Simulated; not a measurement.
Kick test of a cell of CaS

The structure comes from a generated guess, relaxed at this level; another structure or a mixture of phases may lie lower.

Theory: DFT PBE, scalar-relativistic, plane waves, PAW. Plane waves to 420 eV, a k mesh through Γ of 12×12×4 on the computed 4-atom cell and Gaussian smearing (0.02 eV); no spin polarisation.

The cell below (4 atoms, space group P6_3/mmc (No. 194)) is relaxed within its symmetry.

```
Ca S
1.0
     3.93853    0.00000    0.00000
    -1.96927    3.41087    0.00000
     0.00000    0.00000    7.00858
Ca S
2 2
Direct
  0.66667 0.33333 0.75000
  0.33333 0.66667 0.25000
  0.00000 0.00000 0.00000
  0.00000 0.00000 0.50000
```

For the test a repeat of it with 8 atoms (edges 3.94, 3.94, 14.02 Å) was strained at random (σ = 1.5 % a component), the atoms were moved at random (σ = 0.15 Å), and all was relaxed again on a coarse 6×6×1 mesh (in the run’s order of axes) with 0.10 eV smearing, with no symmetry imposed.

Problem. Does it come back?

Solution. It returns, within 1 meV/atom of the unmoved cell on that mesh and with the same symmetry when read at 0.1 Å (P-1 at 0.01 Å, so small strains and shifts remain). So it is stable against the distortions that fit this cell and that this random move excites. Modes that don't fit the cell aren't tested.

Wall-clock times, where recorded: PBE single point (8 atoms), 8.9 s; PBE cell relaxation (2 runs, 4 to 8 atoms), 60 s to 2.3 min each. They ran on one thread of Intel Xeon at 2.5 GHz (Skylake/Cascade Lake). The times give a sense of scale, and aren't a controlled comparison. The hosts were shared, so the times are rough. The program was a development build.
